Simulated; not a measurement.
# SnTeS₄: competing structures

Method: DFT PBE, scalar-relativistic, plane waves, PAW. Settings: cutoff 420 eV, Γ-centred meshes spaced at most about 0.3 Å⁻¹, and about 0.25 Å⁻¹ or finer for metals (2π included), Gaussian smearing. No spin polarisation.

Energies over the elements count from the elements' standard structures at the same level, with no fitted energy shifts. The references include grey tin.

All energies are static (0 K, no zero-point motion). Only the structures computed here compete, so a lower one can exist. No dispersion correction is applied, so the spacing and binding between layers, chains or molecules are poorly described (P-3m1, P2/m), and this can change margins and order among such cells. These runs have no spin–orbit coupling, which can matter for Te. Kohn–Sham gaps at this level usually fall short of measured ones. The missing spin–orbit coupling can work the other way here. The zero gap of P4mm may come from the functional, which often closes small gaps. The reference forms of S and Te are held partly by dispersion forces, which this level lacks.

Invented guesses were relaxed alike, and ends that match in structure were merged. ΔE counts from the first row. Coordination counts S atoms around Sn and Te (those within 1.25 times the shortest such distance or 1.15 times the sum of covalent radii; a plus sign parts nearer from farther groups). The ends were matched against large subsets of the Crystallography Open Database and the Materials Project, so a missing match doesn't prove that a structure is unreported.

```csv
#,reached from,type and space group,atoms,Å³/atom,coordination,ΔE (meV/atom),gap on mesh (eV),in databases
1,ZrTiS4 type (P-3m1),P-3m1 (No. 164),6,28.2,"Sn 6, Te 6",0,0.64,no match
2,a cell proposed by chemical analogy,P2/m (No. 10),6,28.3,"Sn 6, Te 6",5,0.82,no match
3,Ta4SeS type (P4mm),P4mm (No. 99),6,22.6,"Sn 5+1, Te 6",277,0.00,no match
```

The lowest: Space group P-3m1 (No. 164), trigonal, a = 3.763 Å, c = 13.778 Å. Around Sn lie 6 S at 2.62 Å; around Te lie 6 S at 2.68 Å; around S on its first site lie 3 Te at 2.68 Å; S on its second site is surrounded by 3 Sn at 2.62 Å. Its energy over the elements is −0.144 eV/atom. A negative formation energy is needed for stability but isn't enough: competing phases decide. An observed structure of this formula, if there is one, may be missing.

```cif
data_structure
_symmetry_space_group_name_H-M 'P 1'
_symmetry_Int_Tables_number 1
_cell_length_a 3.7627
_cell_length_b 3.7627
_cell_length_c 13.7783
_cell_angle_alpha 90.000
_cell_angle_beta 90.000
_cell_angle_gamma 120.000
_cell_volume 168.94
loop_
_atom_site_label
_atom_site_type_symbol
_atom_site_fract_x
_atom_site_fract_y
_atom_site_fract_z
_atom_site_occupancy
Sn1 Sn 0.00000 0.00000 0.50000 1
Te1 Te 0.00000 0.00000 0.00000 1
S1 S 0.66667 0.33333 0.88577 1
S2 S 0.66667 0.33333 0.39420 1
S3 S 0.33333 0.66667 0.60580 1
S4 S 0.33333 0.66667 0.11424 1
```

The second: Space group P2/m (No. 10), monoclinic, a = 6.544 Å, b = 3.765 Å, c = 6.889 Å, β = 90.1°. Around Sn lie 6 S at 2.60–2.61 Å; Te has 6 S at 2.69–2.70 Å; S on its first site is surrounded by 1 Sn at 2.60 Å and 2 Te at 2.69 Å; around S on its second site lie 2 Sn at 2.61 Å and 1 Te at 2.70 Å. Counting S atoms around Sn and Te, the first and the second both have Sn 6, Te 6. Cells relaxed within their symmetry can be saddle points.

```
Sn Te S
1.0
     6.54359    0.00000    0.00000
     0.00000    3.76470    0.00000
    -0.00634    0.00000    6.88868
Sn Te S
1 1 4
Direct
  0.00000 0.00000 0.00000
  0.50000 0.50000 0.00000
  0.32189 0.00000 0.77818
  0.67811 0.00000 0.22182
  0.15642 0.50000 0.21663
  0.84358 0.50000 0.78337
```

Some candidate types were left out of the draw beforehand, so a known form may be missing.
